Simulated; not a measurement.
**WC-type ThSb**

Method: r²SCAN, scalar-relativistic; no spin polarisation; PAW, 500 eV, 10×10×8 k-mesh, Gaussian smearing of 0.05 eV; PAW files: the program's generated set soft_2.

```
Th Sb
1.0
     4.26896    0.00000    0.00000
    -2.13448    3.69703    0.00000
     0.00000    0.00000    4.14246
Th Sb
1 1
Direct
  0.00000 0.00000 0.00000
  0.66667 0.33333 0.50000
```

This is a trial structure; measured cells of the compound in the Crystallography Open Database are in space group Fm-3m (rock salt).

The run above is the reference. The same cell was run again with other input settings; several of them aren't fit for production, so the rows show the settings' effect and aren't properties of the material.

| keys changed | outcome | ΔE (meV/atom) | P (GPa) | gap on the mesh (eV) | cell moment (μB) | largest force component (eV/Å) | SCF iterations | rough core-seconds | new warnings |
| --- | --- | --- | --- | --- | --- | --- | --- | --- | --- |
| none (reference) | converged | 0.0 | 0.0 | metal | – | 0.000 | – | – | – |
| hamiltonian.dispersion: "d3bj" | converged | – | -1.1 | metal | – | 0.000 | 8 | 18 | dispersion damping borrowed |
| hamiltonian.hubbard: {"sites": [{"species": "Th", "l": "f", "u_eff": 5.0}], "double_counting": "amf"}; hamiltonian.xc: "r2scan" → "pbe" | converged | – | -0.2 | metal | – | 0.000 | 8 | 12 | filled band counts differ across k points |
| hamiltonian.pseudopotentials: {"kind": "nc", "accuracy": "standard"}; hamiltonian.hubbard: {"sites": [{"species": "Th", "l": "f", "u_eff": 6.0}], "double_counting": "amf"}; hamiltonian.xc: "r2scan" → "rpbe" | converged | – | 0.3 | metal | – | 0.000 | 8 | 10 | cutoff below recommended; filled band counts differ across k points |
| kpoints.mp_grid.grid: [10, 10, 8] → [3, 3, 3] | converged | 29.0 | 0.8 | metal | – | 0.000 | 7 | 4 | – |
| basis.ecutrho_ratio: 4 → 12; scf.mixing.algorithm: "msr1"; scf.mixing.beta: 0.2; scf.mixing.ndim: 8 | converged | 0.0 | 0.0 | metal | – | 0.000 | 9 | 21 | – |
| scf.convergence.dr2_threshold: 0.0001; scf.mixing.preconditioner: "ldos" | converged | 0.0 | 0.0 | metal | – | 0.000 | 6 | 25 | force scf threshold loose; stress scf threshold loose |

These changes also left energy (to 0.1 meV/atom), pressure, gap, moment and forces as in the reference: accuracy: "medium" | scf.initial_density.chi_scale: 0.0.

ΔE is the energy with the smearing extrapolated to zero. It is left out where the change alters the Hamiltonian or the spin treatment. The varied runs start from atomic densities (corrected by the program's trained start where that serves), with the default search for lower states unless a row changes it.

**Question.** What happens with these changes: hamiltonian.pseudopotentials: {"kind": "nc"}?

**Answer.** outcome converged, P (GPa) -1.6, gap on the mesh (eV) metal, largest force component (eV/Å) 0.000, SCF iterations 9, rough core-seconds 30, new warnings cutoff below recommended.

Changing scf.initial_density.chi_scale only steers the path to self-consistency, so the energy stays within 0.5 meV/atom.

Other pseudopotential files need their own cutoff; where it is too low, pressure and moments show the cutoff and not the files.

The pair part of a dispersion correction pulls inward (a three-body part mostly pushes out), and in metals and ionic crystals with large ions it often overbinds.

Of the reference: Spin–orbit coupling, which matters for such heavy elements, is left out. The cell is a metal with an odd number of electrons, and spin polarisation wasn't tried.

Hardware for the timed runs behind this: 2 threads of Arm Neoverse V2. The hosts were shared with other jobs. The program was a development build.
